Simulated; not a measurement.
NaH from its elements: all-electron against pseudopotential results

```
Na H
1.0
     0.00000    2.39721    2.39721
     2.39721    0.00000    2.39721
     2.39721    2.39721    0.00000
Na H
1 1
Direct
  0.00000 0.00000 0.00000
  0.50000 0.50000 0.50000
```

The cell comes from a relaxation on PAW files under the same functional, begun from a database entry that needn't be the ground state.

All numbers are r²SCAN results (scalar-relativistic) from the program, with a Γ-centred 10×10×10 k mesh, Fermi–Dirac smearing of 0.02 eV, no spin polarisation. Methods: LAPW: all electrons, basis error target 0.5 meV/atom; PAW: frozen-core files, cutoff 500 eV; crystal datasets: all electrons, by PAW datasets that the program makes for each cell.

The elements are taken as H H2 gas, Na bcc, each relaxed on PAW files under the same functional and computed by the same method as the compound; zero-point and thermal terms are left out.

The PAW files were made under PBE.

**Question.** Give the formation energy by each method, with the residual pressure at this cell and the LAPW gap.

**Answer.** 

```
          method  ΔE(formation) (eV/atom)  P at this cell (GPa)  gap (eV)
            LAPW                   -0.289                 -0.02      4.40
             PAW                   -0.288                  0.01         –
crystal datasets                   -0.290                 -0.02         –
```

**Question.** Give the LAPW value for one formula unit in kJ/mol.

**Answer.** -0.289 eV/atom × 2 atoms × 96.485 kJ/(mol·eV) = -55.8 kJ/mol, at zero temperature and without zero-point motion.

Run times: 3 timed runs behind this (inputs of 2 atoms) took 2.6 to 4.4 s of wall time each, on one thread of Arm Neoverse V2. Launch command: `dft run input.yaml --threads 1 --pin off --max-ram 2048MiB --backend cpu --events-out ev --progress --plain --runs-dir out`. The hosts were shared, so the times are rough. The program was a development build.
